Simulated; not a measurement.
The calculation used DFT PBE, scalar-relativistic, plane waves, PAW. All cells share a 420 eV cutoff and Γ-centred k meshes spaced about 0.3 Å⁻¹ or finer (0.25 for metals, 2π included). No spin polarisation.

These are static total energies at zero pressure.

Compare these two cells of Y2CdO4, each relaxed at this level.

A.

Space group R-3m:H (No. 166). a = 3.556 Å, b = 3.556 Å, c = 27.329 Å, α = 90.00°, β = 90.00°, γ = 120.00°
```csv
atom,site,symmetry,x,y,z
Y,6c,3m,0.3333,0.6667,0.7769
Cd,3a,-3m,0.0000,0.0000,0.0000
O,6c,3m,0.6667,0.3333,0.7194
O,6c,3m,0.3333,0.6667,0.8654
```

B.

Space group P3m1 (No. 156). a = 3.675 Å, b = 3.675 Å, c = 9.593 Å, α = 90.00°, β = 90.00°, γ = 120.00°
```
atom  site  symmetry       x       y       z
   Y    1c       3m. 0.6667  0.3333  0.3770
   Y    1b       3m. 0.3333  0.6667  0.0263
  Cd    1a       3m. 0.0000  0.0000  0.7120
   O    1b       3m. 0.3333  0.6667  0.7866
   O    1b       3m. 0.3333  0.6667  0.2648
   O    1a       3m. 0.0000  0.0000  0.4793
   O    1a       3m. 0.0000  0.0000  0.0220
```

Question: Which is lower in energy, and by how much?

Answer: B is lower, by 56 meV/atom. A has space group R-3m (No. 166), 14.3 Å³/atom and a gap of 2.02 eV on its mesh; B has space group P3m1 (No. 156), 16.0 Å³/atom and a gap of 1.95 eV. Counting O atoms around Cd and Y (those within 1.25 times the shortest such distance or 1.15 times the sum of covalent radii; a plus sign parts nearer from farther groups; the shortest distance is added where it is long for a bond; a slash parts the counts of unlike sites), A has Y 3+4, Cd 6 from 2.5 Å and B has Y 5/6, Cd 4. The lower one is the more open, so pressure narrows the difference. In A, Y has 3 O at 2.16 Å, 1 O at 2.42 Å, 3 O at 2.59 Å and 1 Cd at 3.01 Å; Cd has 6 O at 2.51 Å and 2 Y at 3.01 Å; around O on its first site lie 3 Cd at 2.51 Å and 3 Y at 2.59 Å; 1 more site not described. In B, around Y on its first site lie 6 O at 2.34–2.38 Å; around Cd lie 4 O at 2.23–2.24 Å; around O on its first site lie 3 Cd at 2.24 Å and 1 Y at 2.30 Å; 4 more sites not described. Both come from trial cells of a structure search.

Kohn–Sham gaps at this level usually fall short of measured ones. With atoms moved at random, B came back. A had no clear such test and can be a saddle point.

Wall time of the runs, where recorded: PBE cell relaxation (2 runs, 7 atoms), 6.3 to 11 min each on one thread; PBE phonon run, 42 min on 3 threads. They ran on Intel Xeon at 2.5 GHz (Skylake/Cascade Lake). Launch command of the longest: `dft run input.yaml --threads 3 --pin off --max-ram 7680MiB --backend cpu --events-out ev --progress --plain --runs-dir out`. Each time covers all that its run computed. The hosts were shared, so the times are rough. The program was a development build.
